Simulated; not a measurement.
## Levels of theory for BaClBr (Janus 1T monolayer)

All numbers come from a plane-wave code. All values are calculated for a non-magnetic cell, which may be hypothetical.

Structure: BaClBr (Janus 1T monolayer), at its r2SCAN minimum. The sheet's in-plane cell has a = 4.862 Å, b = 4.862 Å (γ = 120.0°), and its outermost atoms lie 2.90 Å apart along the normal. Ba has 3 Cl at 3.10 Å and 3 Br at 3.23 Å; Cl has 3 Ba at 3.10 Å; Br has 3 Ba at 3.23 Å.

Relaxed lattice by functional, symmetry kept:
```tsv
functional	k mesh	a (Å)	thickness (Å)
PBE	6×6×1	4.866	2.93
r2SCAN	6×6×1	4.862	2.90
PBEsol	6×6×1	4.792	2.86
LDA	6×6×1	4.727	2.83
HSE06	6×6×1	4.862	2.89
```

On this one geometry the levels give:
```
  level  k mesh  gap (eV)      kind           edges  least direct gap (eV)
    LDA   6×6×1      5.02  indirect  K–Γ (0.50) → Γ                   5.10
    PBE   6×6×1      5.25  indirect  K–Γ (0.50) → Γ                   5.34
PBE+SOC   6×6×1      5.15  indirect  K–Γ (0.50) → Γ                   5.19
 r2SCAN   6×6×1      6.00  indirect  K–Γ (0.50) → M                   6.08
  HSE06   6×6×1      6.40  indirect  K–Γ (0.50) → Γ                   6.49
   PBE0   6×6×1      7.13  indirect  K–Γ (0.50) → Γ                   7.21
```
PBE: smearing of 0.02 eV; the others have fixed occupations.
Wave cutoffs: 420 eV, 500 eV (r2SCAN).
Points off the special ones are mesh points or PBE's searched band edges, reused at the other levels.

With HSE06 the valence top lies at K–Γ (0.50 of the way from K) and the conduction bottom at Γ, 6.40 eV higher; the smallest vertical gap, at Γ, is 6.49 eV. Spin-orbit coupling changes the PBE gap by -0.10 eV, to 5.15 eV.

r2SCAN covers 65 % of the step from PBE to HSE06. Spin-orbit coupling moves the least or the direct gap by up to 0.15 eV, so it has to be included where a tenth of an eV counts. Direct and least gap lie within 0.04 eV at some levels, so the kind of gap isn't settled.

Only the levels marked +SOC include spin-orbit coupling.

For some runs the program warns that the potential is rough where the density is thin, which bears on empty states near the vacuum.

Cost: 11 timed runs behind this (inputs of 3 atoms) took 6.6 s to 9.1 min of wall time each (median 32 s), on 4 threads of AMD EPYC (Zen 3). Among them: LDA single point, 6.6 s; r2SCAN single point, 17 s; LDA relaxation, 24 s; PBE relaxation, 32 s; HSE06 single point, 5.4 min; HSE06 relaxation, 9.1 min. Launch command: `dft run input.yaml --threads 4 --pin off --max-ram 5529MiB --backend cpu --events-out ev --progress --plain --runs-dir out`. This isn't a like-for-like benchmark. The hosts were shared, and the program was a development build.
